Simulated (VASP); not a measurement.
## GeSe in VASP 6.6.1, single-point calculation

INCAR

```
NBANDS = 17
NSW = 0
IBRION = -1
ENCUT = 520
GGA = PE
NELM = 120
ISMEAR = -1
LWAVE = .FALSE.
ALGO = Damped
LASPH = .TRUE.
SIGMA = 0.02
TIME = 0.5
EDIFF = 1E-7
NELECT = 19.98
LCHARG = .FALSE.
ISIF = 2
LREAL = .FALSE.
PREC = Accurate
```

KPOINTS

```
KPOINTS created by Atomic Simulation Environment
0
Gamma
8 8 8
0 0 0
```

POSCAR

```
Ge Se
 1.0000000000000000
     0.0000000000000000    2.8108905653999998    2.6984549428000002
     2.8108905653999998    0.0000000000000000    2.6984549428000002
     2.8108905653999998    2.8108905653999998    0.0000000000000000
 Ge  Se
   1   1
Cartesian
  0.0000000000000000  0.0000000000000000  0.0000000000000000
  2.8108905653999994  2.8108905653999994  2.6984549427999998
```

The recommended PBE PAW datasets give the neutral cell 20 valence electrons.

Command

```
mpirun -np 1 vasp_std
```

Q: Predict the outcome of this run.

A: It converged. Results: pressure 3.6 GPa.

OSZICAR

```
N       E                     dE             d eps       ncg     rms           ort
DAV:   1     0.163521260952E+03    0.16352E+03   -0.88239E+03  1003   0.286E+03
DAV:   2     0.423659305446E+02   -0.12116E+03   -0.11656E+03  1003   0.449E+02
DAV:   3     0.307693196130E+01   -0.39289E+02   -0.37888E+02  1003   0.172E+02
DAV:   4    -0.712826369271E+01   -0.10205E+02   -0.10075E+02  1003   0.948E+01
DAV:   5    -0.840685155843E+01   -0.12786E+01   -0.12674E+01  1003   0.322E+01
SDA:   6    -0.825723049293E+01    0.14962E+00   -0.28166E+00  1003   0.563E+00   0.000E+00
DMP:   7    -0.843733212141E+01   -0.18010E+00   -0.86990E-01  1003   0.123E+00   0.154E+00
DMP:   8    -0.847997317077E+01   -0.42641E-01   -0.19166E-01  1003   0.411E-01  -0.835E-02
DMP:   9    -0.848981185904E+01   -0.98387E-02   -0.69303E-02  1003   0.144E-01  -0.154E-02
DMP:  10    -0.849407528318E+01   -0.42634E-02   -0.32226E-02  1003   0.561E-02   0.252E-02
DMP:  11    -0.849594668981E+01   -0.18714E-02   -0.10183E-02  1003   0.173E-02   0.933E-03
DMP:  12    -0.849649238710E+01   -0.54570E-03   -0.26049E-03  1003   0.479E-03   0.127E-03
DMP:  13    -0.849663104268E+01   -0.13866E-03   -0.96592E-04  1003   0.184E-03   0.288E-04
DMP:  14    -0.849668221271E+01   -0.51170E-04   -0.32505E-04  1003   0.617E-04   0.997E-05
DMP:  15    -0.849669969946E+01   -0.17487E-04   -0.86727E-05  1003   0.161E-04   0.374E-05
DMP:  16    -0.849670383938E+01   -0.41399E-05   -0.35005E-05  1003   0.733E-05  -0.998E-06
DMP:  17    -0.849670570864E+01   -0.18693E-05   -0.12984E-05  1003   0.229E-05   0.911E-06
DMP:  18    -0.849670640121E+01   -0.69258E-06   -0.51404E-06  1003   0.898E-06   0.390E-06
DMP:  19    -0.849670670880E+01   -0.30759E-06   -0.16057E-06  1003   0.261E-06   0.181E-06
DMP:  20    -0.849670680193E+01   -0.93125E-07   -0.53076E-07  1003   0.901E-07   0.480E-07
   1 F= -.84967068E+01 E0= -.84965415E+01  d E =-.330678E-03
```

Standard output (part)

```
POSCAR found type information on POSCAR GeSe
 POSCAR found :  2 types and       2 ions
 LDA part: xc-table for (Slater+PW92), standard interpolation
 POSCAR, INCAR and KPOINTS ok, starting setup
 WAVECAR not read
 entering main loop
 final diagonalization occupied
```

The cell is charged and sits in a uniform background.

On sound settings PBE gives a gap of 0.37 eV on its mesh and a pressure of 4.5 GPa for the intended cell.

Run time: the VASP run behind this (2 atoms in its input) took 52 s of wall time on one MPI rank of Intel Xeon Platinum 8488C. The host was shared, so the time is rough.
